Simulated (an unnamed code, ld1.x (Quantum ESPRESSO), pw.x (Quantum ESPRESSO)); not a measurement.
# rubidium (Rb): does the TM potential hold in the solid?

- Element: rubidium (Rb)
- Generator: ld1.x (Quantum ESPRESSO) 7.5
- Type: norm-conserving Troullier–Martins (Kleinman–Bylander form)
- Functional: PBE
- Relativity: scalar-relativistic
- Frozen core: [Kr]
- Valence charge: 1
- Reference configuration: 5s1 5p0
- Partial waves: 5p (bound, empty): rc 3.85 bohr; 4d channel at 0.05 Ry: rc 3.50 bohr; 5s (bound): rc 3.75 bohr
- Local potential: the s channel
- Core correction: a·sin(br)/r model core, default radius (core density twice the valence density)

Atomic tests: cutoffs needed: 6 Ry and 6 Ry (the cutoffs (Ry, on a coarse ladder) from which the occupation-weighted sum of valence levels, in a spherical-Bessel basis at the reference potential, stays within 10 and 1 mRy of its value at 400 Ry); ghost test: no extra level below or beside the all-electron valence levels (p, d, s, f tested) (spherical-Bessel basis up to 400 Ry, 20 bohr box); largest excitation error: +7.4 meV (all-electron minus pseudo) for 5s0 5p1, out of 2 test configurations.

Crystal test: fcc Rb in pw.x 7.5, no spin, 8³ k-points, Fermi–Dirac smearing 0.01 Ry, cutoffs 50/200 Ry. The reference is all-electron LAPW (unnamed code) with the same functional, mesh and smearing; V0 and B0 come from Birch–Murnaghan fits to the pressures at five volumes. Errors are pseudo minus all-electron; Δ is the rms difference of the E(V) curves that follow from these fits, minima aligned, over ±6 % about the mean V0. Mesh and smearing are coarse, so the numbers serve the comparison and aren't converged zero-temperature values; the lattice is a test structure that the element need not adopt.

All-electron: a0 = 7.166 Å (V0 = 91.99 Å³/atom), B0 = 2.7 GPa.

Q: How far does the potential miss the all-electron equation of state?

A: mean pressure error (GPa): -0.03; a0 (Å): 7.141; a0 error (%): -0.35; B0 error (%): +0.2; Δ (meV/atom): 0.6.

```
V (Å³/atom)  P all-electron (GPa)  P pseudo (GPa)
     87.503                  0.15            0.11
     89.805                  0.07            0.04
     92.108                 -0.00           -0.03
     94.411                 -0.07           -0.09
     96.713                 -0.12           -0.14
```

Q: At the middle volume, how do free energy and pressure move when the wave cutoff is lowered (ecutrho kept at four times it)?

A:

```
cutoff (Ry)  shift of F (meV/atom)  shift of P (GPa)
         22                   +0.1             +0.00
         30                   +0.0             +0.00
         40                   +0.0             +0.00
```

The run at the middle volume (29 k-points, 6 iterations) took about 17 s on one core of a shared host (Neoverse-V1, 64 threads, 495 GiB, load 18).
